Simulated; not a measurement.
**Mg2Zn11: one candidate structure**

Where does Mg2Zn11 go from the start given, structure listed in a database for this formula (Pm-3, No. 200)?

Method: DFT PBE, scalar-relativistic, plane waves, PAW.

## 1. The structure to begin with

Symmetry: Pm-3, No. 200, cubic system. The conventional cell has a = 8.412 Å, b = 8.412 Å, c = 8.412 Å, α = 90.00°, β = 90.00°, γ = 90.00°. Mg (site symmetry mm2) is surrounded by 16 Zn at 2.88 to 3.41 Å and 1 Mg at 3.33 Å. Zn (site symmetry m-3) has 12 Zn at 2.58 Å as nearest neighbours. Zn (site symmetry mm2) is surrounded by 10 Zn at 2.60 to 2.73 Å. Zn (site symmetry mm2) is surrounded by 5 Zn at 2.51 to 2.71 Å and 2 Mg at 2.88 Å. Zn (site symmetry 3) is surrounded by 6 Zn at 2.59 to 2.60 Å. Zn (site symmetry m) has 9 Zn at 2.51 to 2.73 Å as nearest neighbours.

Coordinates:

```
Mg Zn
1.0
     8.41171    0.00000    0.00000
     0.00000    8.41171    0.00000
     0.00000    0.00000    8.41171
Mg Zn
6 33
Direct
  0.30221 0.00000 0.50000
  0.50000 0.30221 0.00000
  0.00000 0.50000 0.30221
  0.50000 0.69779 0.00000
  0.00000 0.50000 0.69779
  0.69779 0.00000 0.50000
  0.50000 0.50000 0.50000
  0.22974 0.00000 0.00000
  0.00000 0.22974 0.00000
  0.00000 0.00000 0.22974
  0.00000 0.77026 0.00000
  0.00000 0.00000 0.77026
  0.77026 0.00000 0.00000
  0.16090 0.50000 0.00000
  0.00000 0.16090 0.50000
  0.50000 0.00000 0.16090
  0.00000 0.83910 0.50000
  0.50000 0.00000 0.83910
  0.83910 0.50000 0.00000
  0.21835 0.21835 0.21835
  0.78165 0.78165 0.21835
  0.21835 0.78165 0.78165
  0.78165 0.21835 0.78165
  0.78165 0.78165 0.78165
  0.21835 0.21835 0.78165
  0.78165 0.21835 0.21835
  0.21835 0.78165 0.21835
  0.50000 0.23620 0.34238
  0.34238 0.50000 0.23620
  0.23620 0.34238 0.50000
  0.76380 0.65762 0.50000
  0.34238 0.50000 0.76380
  0.76380 0.34238 0.50000
  0.65762 0.50000 0.23620
  0.65762 0.50000 0.76380
  0.23620 0.65762 0.50000
  0.50000 0.76380 0.65762
  0.50000 0.23620 0.65762
  0.50000 0.76380 0.34238
```

(A quick probe on a coarse mesh, which set the mesh and smearing, is not shown.)

## 3. Relaxing cell and atoms

The input, input.yaml:

```yaml
crystal:
  lattice:
    - [8.41170576, 0.0, 0.0]
    - [0.0, 8.41170576, 0.0]
    - [0.0, 0.0, 8.41170576]
  atoms:
    - { symbol: Mg, position: [0.30220505, 0.0, 0.5] }
    - { symbol: Mg, position: [0.5, 0.30220505, 0.0] }
    - { symbol: Mg, position: [0.0, 0.5, 0.30220505] }
    - { symbol: Mg, position: [0.5, 0.69779495, 0.0] }
    - { symbol: Mg, position: [0.0, 0.5, 0.69779495] }
    - { symbol: Mg, position: [0.69779495, 0.0, 0.5] }
    - { symbol: Zn, position: [0.5, 0.5, 0.5] }
    - { symbol: Zn, position: [0.22974277, 0.0, 0.0] }
    - { symbol: Zn, position: [0.0, 0.22974277, 0.0] }
    - { symbol: Zn, position: [0.0, 0.0, 0.22974277] }
    - { symbol: Zn, position: [0.0, 0.77025723, 0.0] }
    - { symbol: Zn, position: [0.0, 0.0, 0.77025723] }
    - { symbol: Zn, position: [0.77025723, 0.0, 0.0] }
    - { symbol: Zn, position: [0.16089799, 0.5, 0.0] }
    - { symbol: Zn, position: [0.0, 0.16089799, 0.5] }
    - { symbol: Zn, position: [0.5, 0.0, 0.16089799] }
    - { symbol: Zn, position: [0.0, 0.83910201, 0.5] }
    - { symbol: Zn, position: [0.5, 0.0, 0.83910201] }
    - { symbol: Zn, position: [0.83910201, 0.5, 0.0] }
    - { symbol: Zn, position: [0.21834956, 0.21834956, 0.21834956] }
    - { symbol: Zn, position: [0.78165044, 0.78165044, 0.21834956] }
    - { symbol: Zn, position: [0.21834956, 0.78165044, 0.78165044] }
    - { symbol: Zn, position: [0.78165044, 0.21834956, 0.78165044] }
    - { symbol: Zn, position: [0.78165044, 0.78165044, 0.78165044] }
    - { symbol: Zn, position: [0.21834956, 0.21834956, 0.78165044] }
    - { symbol: Zn, position: [0.78165044, 0.21834956, 0.21834956] }
    - { symbol: Zn, position: [0.21834956, 0.78165044, 0.21834956] }
    - { symbol: Zn, position: [0.5, 0.23619669, 0.3423778] }
    - { symbol: Zn, position: [0.3423778, 0.5, 0.23619669] }
    - { symbol: Zn, position: [0.23619669, 0.3423778, 0.5] }
    - { symbol: Zn, position: [0.76380331, 0.6576222, 0.5] }
    - { symbol: Zn, position: [0.3423778, 0.5, 0.76380331] }
    - { symbol: Zn, position: [0.76380331, 0.3423778, 0.5] }
    - { symbol: Zn, position: [0.6576222, 0.5, 0.23619669] }
    - { symbol: Zn, position: [0.6576222, 0.5, 0.76380331] }
    - { symbol: Zn, position: [0.23619669, 0.6576222, 0.5] }
    - { symbol: Zn, position: [0.5, 0.76380331, 0.6576222] }
    - { symbol: Zn, position: [0.5, 0.23619669, 0.6576222] }
    - { symbol: Zn, position: [0.5, 0.76380331, 0.3423778] }
basis:
  ecutwfc: 420
kpoints:
  mp_grid: { grid: [6, 6, 6] }
hamiltonian:
  xc: pbe
scf:
  occupations: { method: gaussian, width: 0.1 }
output:
  forces: true
  stress: true
  eigenvalues: true
relax:
  adjacent_minimum: "off"
  f_tol: 0.01
  max_steps: 80
  cell: { stress_tol: 0.05 }
```

The run is started by

```sh
$ dft run input.yaml --threads 4 --pin off --max-ram 10240MiB --backend cpu --events-out ev --progress --plain --runs-dir out
```

Q: Predict the outcome of this session.

The runs gave:

Formation energies count from the elements, computed with the same settings in runs not shown here.

```
                          quantity                                                                      value
                              cell  a = 8.531 Å, b = 8.531 Å, c = 8.531 Å, α = 90.00°, β = 90.00°, γ = 90.00°
                       space group                                                             Pm-3 (No. 200)
                            volume                                                              15.92 Å³/atom
                   gap on the mesh                                                               none (metal)
formation energy from the elements                                                             -0.069 eV/atom
```

The space group stayed Pm-3, and from the first guess the volume went from 15.26 to 15.92 Å³/atom. With -0.07 eV/atom it lies under the elements, which doesn't yet make it stable against other compounds of them.

Wall-clock times with 39 atoms in the input: PBE single point, 22 s; PBE cell relaxation, 13 min. They ran on 4 threads of Arm Neoverse V1. This isn't a like-for-like benchmark. The hosts were shared with other jobs. The program was a development build.
